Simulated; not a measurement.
# NdTl₂P₃: start and end of a relaxation

The cell of NdTl₂P₃ is invented: random cell by space group and Wyckoff sites (P4mm, No. 99). Lengths were set from tabulated atomic sizes, so they are only a guess.

POSCAR.start

```
Nd Tl P
1.0
     4.50326    0.00000    0.00000
     0.00000    4.50326    0.00000
     0.00000    0.00000    7.58865
Nd Tl P
1 2 3
Cartesian
  0.0000 0.0000 5.1518
  2.2516 0.0000 2.3776
  0.0000 2.2516 2.3776
  2.2516 2.2516 0.3543
  2.2516 0.0000 4.5355
  0.0000 2.2516 4.5355
```

The calculation used DFT PBE, scalar-relativistic, plane waves, PAW, and for the lanthanide a 4f-in-core norm-conserving potential. Cutoff 660 eV, Gaussian smearing, Γ-centred meshes. Cell and atoms relax first on a coarse mesh, the cell is then made exact in the group found at 0.06 to 0.08 Å, and last on a converged mesh; the steps can't lower the symmetry of their start. No spin polarisation.

POSCAR.end

```
Nd Tl P
1.0
     4.14242    0.00000    0.00000
     0.00000    4.14242    0.00000
     0.00000    0.00000    8.31541
Nd Tl P
1 2 3
Direct
  0.00000 0.00000 0.86845
  0.50000 0.00000 0.25730
  0.00000 0.50000 0.25730
  0.50000 0.50000 0.94539
  0.50000 0.00000 0.60955
  0.00000 0.50000 0.60955
```

The symmetry stays P4mm (No. 99). The volume per atom shrinks by 7.3 %, from 25.6 to 23.8 Å³. The shortest distance goes from 2.16 Å (Tl–P) to 2.93 Å (Tl–P, P–P and Tl–Tl). The ratio c/a of the conventional cell changes by a factor of 1.19. The end is written in a standard setting, so origin, axes and order of atoms can differ from the start's.

```yaml
Volume_per_atom: 23.78 Å³
Density: 7.52 g/cm³
Formation_energy: −0.08 eV/atom
Gap_on_the_8×8×4_mesh_of_the_6-atom_cell: 0 eV (a metal)
```

The zero of energy is the elements' standard structures at the same level; no fitted shifts are applied. The references include black phosphorus.

The last run used Gaussian smearing of 0.10 eV. These runs have no spin–orbit coupling, which can matter for Tl. The reference form of P is held partly by dispersion forces, which this level lacks. A structure relaxed within its symmetry needn't be a true minimum. Another cell of the same search, in P-4m2, lies 129 meV/atom lower, so this cell isn't the stable form at this level.

The lanthanide is trivalent by construction, without f bands, f moments or other valences. The reference runs of the other elements, and any phases without the lanthanide, used 420 eV, which shifts energies against them by under 10 meV/atom. The lanthanide's reference is the lowest of its hcp, dhcp and fcc cells.

Run times: 3 of the runs behind this (PBE cell relaxation; inputs of 6 atoms) took 2.2 to 4.3 min of wall time each, on one thread of Arm Neoverse V2. Launch command: `dft run input.yaml --threads 1 --pin off --max-ram 2816MiB --backend cpu --events-out ev --progress --plain --runs-dir out`. The hosts were shared, and the program was a development build.
